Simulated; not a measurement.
A trial cell of V₃MoSe₈, before relaxation:

```xyz
12
Lattice="3.4048 0.0000 0.0000 -1.7024 2.9486 0.0000 0.0000 0.0000 28.4518" Properties=species:S:1:pos:R:3 pbc="T T T"
V     0.0000    0.0000   14.2259
V     0.0000    0.0000    7.1130
V     0.0000    0.0000   21.3389
Mo    0.0000    0.0000    0.0000
Se    0.0000    1.9658    1.6922
Se    0.0000    1.9658   15.9181
Se    1.7024    0.9829    5.4208
Se    1.7024    0.9829   19.6467
Se    1.7024    0.9829    8.8051
Se    1.7024    0.9829   23.0310
Se    0.0000    1.9658   26.7597
Se    0.0000    1.9658   12.5337
```

These are results of DFT PBE, scalar-relativistic, plane waves, PAW, not measurements. Cutoff 420 eV, Gaussian smearing, Γ-centred meshes. Cell and atoms relax first on a coarse mesh and then on a converged one. In between, the cell is made exact in the group found at 0.06 Å. The steps can't lower the symmetry of their start, moments included. Collinear spin, starting moments 2 -2 -2 -1 0 0 0 0 0 0 0 0 μB in the order of the atoms.

A guess keeps its type if space group and coordination stay and the shape of the cell changes little (axis ratios within about 15 %, angles within 6°); the volume may change.

Question: Will the relaxed cell still be of the starting type?

Answer: It keeps its type. The symmetry stays P-6m2 (No. 187). The volume per atom stays near 23.8 Å³. The shortest distance goes from 2.59 Å (Mo–Se and V–Se) to 2.50 Å (V–Se). The ratio c/a of the conventional cell changes by a factor of 1.06. Counting neighbours within 15 % of an atom's shortest distance, the start has Mo 6, Se 3, V 6 and the end Mo 6, Se 3, V 6.

Formation energies are uncorrected and refer to the elements' standard structures at the same level.

Question: At what energy does it end?

Answer: −0.706 eV/atom. It lies below the elements, which doesn't yet make it stable against other compounds or structures.

The last run used collinear spin, a 12×12×2 mesh (in the run's order of axes) for its 12-atom cell and Gaussian smearing of 0.01 eV. No dispersion correction is applied, so the spacing and binding between layers, chains or molecules are poorly described. No Hubbard U is applied to the 3d shell of V. The reference form of Se is held partly by dispersion forces, which this level lacks. The magnetic state reached may not be the lowest. A structure relaxed within its symmetry needn't be a true minimum.

Wall time of the runs with 12 atoms in the input, where recorded: PBE single point, 54 s; PBE cell relaxation (2 runs), 3.9 to 22 min each. They ran on 4 threads of Intel Xeon at 2.5 GHz (Skylake/Cascade Lake). Launch command: `dft run input.yaml --threads 4 --pin off --max-ram 8192MiB --backend cpu --events-out ev --progress --plain --runs-dir out`. This isn't a like-for-like benchmark. The hosts were shared, so the times are rough. The program was a development build.
